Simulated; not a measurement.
**5 guesses for HfBF and where they end**

Method: DFT PBE, scalar-relativistic, plane waves, PAW. Settings: cutoff 420 eV, Γ-centred meshes spaced at most about 0.3 Å⁻¹, and about 0.25 Å⁻¹ or finer for metals (2π included), Gaussian smearing. No spin polarisation in the final relaxations.

Each guess was relaxed in cell and atoms at zero pressure, within the symmetry of its start. All energies are static (0 K, no zero-point motion). Coordination counts F atoms around B and Hf (those within 1.25 times the shortest such distance or 1.15 times the sum of covalent radii; the shortest distance is added where it is long for a bond; a slash parts the counts of unlike sites).

| guess | made from | start group | V start (Å³/atom) | end group | V end (Å³/atom) | coordination at the end | gap on mesh (eV) | E over the lowest end (meV/atom) |
| --- | --- | --- | --- | --- | --- | --- | --- | --- |
| 1 | TbCoC type | P4_2/mmc | 12.0 | P4_2/mmc | 14.6 | Hf 8 from 3.1 Å, B 2 from 1.9 Å | 0 | 810 |
| 2 | HfGaAu type | P-6m2 | 12.0 | P-6m2 | 13.4 | Hf 6/6 from 3.0 Å, B 3 from 2.5 Å | 0 | 622 |
| 3 | BiClO type | P4/nmm | 10.5 | P4/nmm | 12.0 | Hf 4, B 4 from 2.9 Å | 0 | 0 |
| 4 | TmTiGe type | P4/nmm | 13.7 | P4/nmm | 13.9 | Hf 4, B 1 | 0 | 534 |
| 5 | LiNiN type | P-6m2 | 17.3 | ? | ? | ? | ? | ? |

Guess 5 as it starts:

```cif
data_structure
_symmetry_space_group_name_H-M 'P-6m2'
_symmetry_Int_Tables_number 187
_cell_length_a 3.9926
_cell_length_b 3.9926
_cell_length_c 3.7610
_cell_angle_alpha 90.000
_cell_angle_beta 90.000
_cell_angle_gamma 120.000
_cell_volume 51.92
loop_
_atom_site_label
_atom_site_type_symbol
_atom_site_symmetry_multiplicity
_atom_site_Wyckoff_symbol
_atom_site_fract_x
_atom_site_fract_y
_atom_site_fract_z
_atom_site_occupancy
Hf1 Hf 1 b 0.00000 0.00000 0.50000 1
B1 B 1 e 0.66667 0.33333 0.00000 1
F1 F 1 f 0.66667 0.33333 0.50000 1
```

**Question.** Predict the end of this guess and its energy over the lowest end.

**Answer.** It ends in space group P-6m2 (No. 187), with a = 3.818 Å, c = 3.554 Å, 15.0 Å³/atom and no gap. It lies 1.48 eV/atom over the lowest end, above guess 1 and so the highest of the set. The shortest distance is 1.78 Å (B–F) in this end and 2.34 Å (Hf–B) in the lowest (guess 3).

Space group P-6m2 (No. 187). a = 3.818 Å, b = 3.818 Å, c = 3.554 Å, α = 90.00°, β = 90.00°, γ = 120.00°
```csv
atom,site,symmetry,x,y,z
Hf,1b,-6m2,0.0000,0.0000,0.5000
B,1e,-6m2,0.6667,0.3333,0.0000
F,1f,-6m2,0.6667,0.3333,0.5000
```

Formation energies are uncorrected and refer to the elements' standard structures at the same level (F₂ as a molecule).

**Question.** Is the lowest end bound against the elements?

**Answer.** Yes: its formation energy is −1.05 eV/atom. It lies below the elements, which doesn't yet make it stable against other compounds or structures.

These runs have no spin–orbit coupling, which can matter for Hf. Cells relaxed within their symmetry can be saddle points. A lower structure may well exist outside this small set. Some candidate types were left out of the draw beforehand, so a known form may be missing.

Run times: 5 of the runs behind this (PBE cell relaxation; inputs of 3 to 6 atoms) took 87 s to 3.1 min of wall time each (median 1.8 min), on one thread of Arm Neoverse V1. Launch command: `dft run input.yaml --threads 1 --pin off --max-ram 2560MiB --backend cpu --events-out ev --progress --plain --runs-dir out`. The hosts were shared, and the program was a development build.
